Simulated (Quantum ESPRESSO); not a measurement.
# ZrB (Pmm2) in Quantum ESPRESSO: equation of state, part 2 of 2

Quantum ESPRESSO 7.5. The steps go on from the part before.

### Step 8. Single point, PBE, 17.30 Å³/atom

pw.in reads:

```
&CONTROL
  calculation = 'scf'
  prefix = 'pwscf'
  outdir = './tmp'
  pseudo_dir = './pseudo'
  tprnfor = .true.
  tstress = .true.
  disk_io = 'nowf'
/
&SYSTEM
  ibrav = 0
  nat = 2
  ntyp = 2
  ecutwfc = 55
  ecutrho = 440
  nbnd = 13
  occupations = 'smearing'
  smearing = 'fd'
  degauss = 0.00367493
/
&ELECTRONS
  conv_thr = 4d-10
  electron_maxstep = 120
  mixing_beta = 0.5
/
ATOMIC_SPECIES
Zr    91.2240 Zr_pbe_v1.uspp.F.UPF
B     10.8100 b_pbe_v1.4.uspp.F.UPF
CELL_PARAMETERS angstrom
   3.3711335273    0.0000000000    0.0000000000
   0.0000000000    3.4206398082    0.0000000000
   0.0000000000    0.0000000000    3.0010698455
ATOMIC_POSITIONS crystal
Zr     0.0000000000    0.5000000000    0.1430201400
B      0.5000000000    0.0000000000    0.7684669200
K_POINTS automatic
8 8 9 0 0 0
```

Potentials or basis: SSSP 1.3 efficiency PBE.

Started as:

```
$ OMP_NUM_THREADS=1 pw.x -in pw.in > pw.out
```

pw.out:

```text
This program is part of the open-source Quantum ESPRESSO suite
     for quantum simulation of materials; please cite
[... 9 lines left out ...]
     --------------------
     sticks:   dense  smooth     PW     G-vecs:    dense   smooth      PW
     Sum        1445     721    221                36425    12895    2231

     Using Slab Decomposition

     bravais-lattice index     =            0
     lattice parameter (alat)  =       6.3705  a.u.
     unit-cell volume          =     233.5372 (a.u.)^3
     number of atoms/cell      =            2
     number of atomic types    =            2
     number of electrons       =        15.00
     number of Kohn-Sham states=           13
     kinetic-energy cutoff     =      55.0000  Ry
     charge density cutoff     =     440.0000  Ry
     scf convergence threshold =      4.0E-10
     mixing beta               =       0.5000
     number of iterations used =            8  plain     mixing
     Exchange-correlation=  SLA  PW   PBX  PBC
                           (   1   4   3   4   0   0   0)

     celldm(1)=   6.370519  celldm(2)=   0.000000  celldm(3)=   0.000000
     celldm(4)=   0.000000  celldm(5)=   0.000000  celldm(6)=   0.000000

     crystal axes: (cart. coord. in units of alat)
               a(1) = (   1.000000   0.000000   0.000000 )
               a(2) = (   0.000000   1.014685   0.000000 )
               a(3) = (   0.000000   0.000000   0.890226 )

     reciprocal axes: (cart. coord. in units 2 pi/alat)
               b(1) = (  1.000000  0.000000  0.000000 )
               b(2) = (  0.000000  0.985527  0.000000 )
               b(3) = (  0.000000  0.000000  1.123311 )

     PseudoPot. # 1 for Zr read from file:
     Zr_pbe_v1.uspp.F.UPF
     Pseudo is Ultrasoft + core correction, Zval = 12.0
     Generated by new atomic code, or converted to UPF format
     Using radial grid of  887 points,  6 beta functions with:
                l(1) =   0
                l(2) =   0
                l(3) =   1
                l(4) =   1
                l(5) =   2
                l(6) =   2
     Q(r) pseudized with  6 coefficients,  rinner =    1.200   1.200   1.200
                                                       1.200   1.200

     PseudoPot. # 2 for B  read from file:
     b_pbe_v1.4.uspp.F.UPF
     Pseudo is Ultrasoft + core correction, Zval =  3.0
     Generated by new atomic code, or converted to UPF format
     Using radial grid of  781 points,  4 beta functions with:
                l(1) =   0
                l(2) =   0
                l(3) =   1
                l(4) =   1
     Q(r) pseudized with  8 coefficients,  rinner =    1.100   1.100   1.100

     atomic species   valence    mass     pseudopotential
     Zr               12.00    91.22400     Zr( 1.00)
     B                 3.00    10.81000     B ( 1.00)

      4 Sym. Ops. (no inversion) found

   Cartesian axes

     site n.     atom                  positions (alat units)
         1        Zr     tau(   1) = (   0.0000000   0.5073427   0.1273202  )
         2        B      tau(   2) = (   0.5000000   0.0000000   0.6841090  )

     number of k points=   125  Fermi-Dirac smearing, width (Ry)=  0.0037

     Number of k-points >= 100: set verbosity='high' to print them.

     Dense  grid:    36425 G-vectors     FFT dimensions: (  45,  45,  40)

     Smooth grid:    12895 G-vectors     FFT dimensions: (  32,  32,  27)

     Initial potential from superposition of free atoms

     starting charge      14.9976, renormalised to      15.0000

     negative rho (up, down):  6.082E-02 0.000E+00
     Starting wfcs are   17 randomized atomic wfcs

     Self-consistent Calculation

     iteration #  1     ecut=    55.00 Ry     beta= 0.50
     Davidson diagonalization with overlap
     ethr =  1.00E-02,  avg # of iterations =  2.0

     negative rho (up, down):  6.155E-02 0.000E+00

     total energy              =    -105.42692368 Ry
     estimated scf accuracy    <       0.16286187 Ry

     iteration #  2     ecut=    55.00 Ry     beta= 0.50
     Davidson diagonalization with overlap
     ethr =  1.09E-03,  avg # of iterations =  2.0

     negative rho (up, down):  6.162E-02 0.000E+00

     total energy              =    -105.47371096 Ry
     estimated scf accuracy    <       0.13804640 Ry

     iteration #  3     ecut=    55.00 Ry     beta= 0.50
     Davidson diagonalization with overlap
     ethr =  9.20E-04,  avg # of iterations =  1.0

     negative rho (up, down):  6.197E-02 0.000E+00

     total energy              =    -105.49266981 Ry
     estimated scf accuracy    <       0.00289680 Ry

     iteration #  4     ecut=    55.00 Ry     beta= 0.50
     Davidson diagonalization with overlap
     ethr =  1.93E-05,  avg # of iterations =  2.1
[... 37 lines left out ...]
     negative rho (up, down):  6.203E-02 0.000E+00

     total energy              =    -105.49336514 Ry
     estimated scf accuracy    <          2.9E-09 Ry

     iteration #  9     ecut=    55.00 Ry     beta= 0.50
     Davidson diagonalization with overlap
     ethr =  1.94E-11,  avg # of iterations =  2.6

     negative rho (up, down):  6.203E-02 0.000E+00

     total energy              =    -105.49336514 Ry
     estimated scf accuracy    <          5.6E-10 Ry

     iteration # 10     ecut=    55.00 Ry     beta= 0.50
     Davidson diagonalization with overlap
     ethr =  3.77E-12,  avg # of iterations =  2.0

     negative rho (up, down):  6.203E-02 0.000E+00

     End of self-consistent calculation

     Number of k-points >= 100: set verbosity='high' to print the bands.

     the Fermi energy is    11.0697 ev

!    total energy              =    -105.49336514 Ry
     estimated scf accuracy    <          6.2E-12 Ry
     smearing contrib. (-TS)   =      -0.00123157 Ry
     internal energy E=F+TS    =    -105.49213358 Ry

     The total energy is F=E-TS. E is the sum of the following terms:
     one-electron contribution =     -21.60032221 Ry
     hartree contribution      =      15.99752331 Ry
     xc contribution           =     -20.44719972 Ry
     ewald contribution        =     -79.44213496 Ry

     convergence has been achieved in  10 iterations

     negative rho (up, down):  6.203E-02 0.000E+00

     Forces acting on atoms (cartesian axes, Ry/au):

     atom    1 type  1   force =     0.00000000    0.00000000    0.00072865
     atom    2 type  2   force =     0.00000000    0.00000000   -0.00072865

     Total force =     0.001030     Total SCF correction =     0.000001

     Computing stress (Cartesian axis) and pressure

     negative rho (up, down):  6.203E-02 0.000E+00
          total   stress  (Ry/bohr**3)                   (kbar)     P=     -202.64
  -0.00139467   0.00000000   0.00000000         -205.16        0.00        0.00
   0.00000000  -0.00134942   0.00000000            0.00     -198.51        0.00
   0.00000000   0.00000000  -0.00138838            0.00        0.00     -204.24

=------------------------------------------------------------------------------=
   JOB DONE.
=------------------------------------------------------------------------------=
```

It took 30 s on 1 thread of Arm Neoverse V2, shared host; peak memory 0.2 GiB.

Results:

```
Free energy            : -1435.3104 eV
Pressure               : -20.3 GPa
Largest force          : 0.019 eV/Å
Band gap on the k mesh : none (metal or under the smearing width)
```

### Step 9. Equation of state, PBE

Potentials or basis: SSSP 1.3 efficiency PBE.

This step only gathers the single runs of the series.

What came out:

- Equilibrium volume: 14.13 Å³/atom (rough: see the caveat)
- Bulk modulus at fixed shape and positions: 150 GPa (rough)

Energy against volume, from the lowest point:
```
volume (Å³/atom)  energy (meV/atom)
          15.344               0.00
          15.671              23.53
          15.997              51.17
          16.324              82.47
          16.650             117.01
          16.977             154.46
          17.303             194.48
```

Caveat: the minimum lies near or beyond the end of the volumes run; the cell was scaled at fixed shape and fractional positions, which overstates the stiffness of a crystal with free parameters, most of all of layers and chains.
